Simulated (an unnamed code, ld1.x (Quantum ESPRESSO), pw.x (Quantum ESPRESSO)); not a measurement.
molybdenum: does the TM potential hold in the solid?

Mo, norm-conserving Troullier–Martins (Kleinman–Bylander form), made with ld1.x (Quantum ESPRESSO) 7.5 (PBE, scalar-relativistic). Core [Kr], reference 4d5 5s0 5p0 (charge +1). Waves: 5s (bound, empty): rc 2.75 bohr; 4d (bound): rc 2.10 bohr; 5p (bound, empty): rc 2.55 bohr. Local part: the p channel. Core correction: none.

Atomic tests: cutoffs needed: 35 Ry and 45 Ry (the cutoffs (Ry, on a coarse ladder) from which the occupation-weighted sum of valence levels, in a spherical-Bessel basis at the reference potential, stays within 10 and 1 mRy of its value at 400 Ry); ghost test: ghost state, extra bound levels that the all-electron valence spectrum of the same l lacks: s at -61.0 eV; a true bound ghost makes a file unfit for plane-wave use (spherical-Bessel basis up to 400 Ry, 20 bohr box); configuration tests: 1 of 7 tests not solved or not reliable.

Crystal test: fcc Mo in pw.x 7.5, no spin, 14³ k-points, Fermi–Dirac smearing 0.01 Ry, cutoffs 55/220 Ry. The reference is all-electron LAPW (unnamed code) with the same functional, mesh and smearing; V0 and B0 come from Birch–Murnaghan fits to the pressures at five volumes. Errors are pseudo minus all-electron; Δ is the rms difference of the E(V) curves that follow from these fits, minima aligned, over ±6 % about the mean V0. Mesh and smearing are coarse, so the numbers serve the comparison and aren't converged zero-temperature values; the lattice is a test structure that the element need not adopt.

All-electron: a0 = 4.005 Å (V0 = 16.06 Å³/atom), B0 = 235.3 GPa.

Question: How far does the potential miss the all-electron equation of state?

Answer: mean pressure error (GPa): +98.02. The pressure does not cross zero within the volumes sampled, so no fit is given. This is a poor potential for the solid. Note: ghost state, extra bound levels that the all-electron valence spectrum of the same l lacks: s at -61.0 eV. A true bound ghost makes a file unfit for plane-wave use. Atomic configuration tests: 1 of 7 tests not solved or not reliable.

| V (Å³/atom) | P all-electron (GPa) | P pseudo (GPa) |
| --- | --- | --- |
| 15.226 | 13.93 | 119.64 |
| 15.626 | 6.76 | 108.61 |
| 16.027 | 0.44 | 98.44 |
| 16.428 | -5.13 | 89.03 |
| 16.828 | -10.04 | 80.31 |

Question: At the middle volume, how do free energy and pressure move when the wave cutoff is lowered (ecutrho kept at four times it)?

Answer:

```tsv
cutoff (Ry)	shift of F (meV/atom)	shift of P (GPa)
25	+672.3	-16.37
33	+160.5	-3.74
44	+70.8	+0.37
```

The run at the middle volume (104 k-points, 9 iterations) took about 5.7 s on one core of a shared host (Neoverse-V2, 32 threads, 247 GiB, load 10).
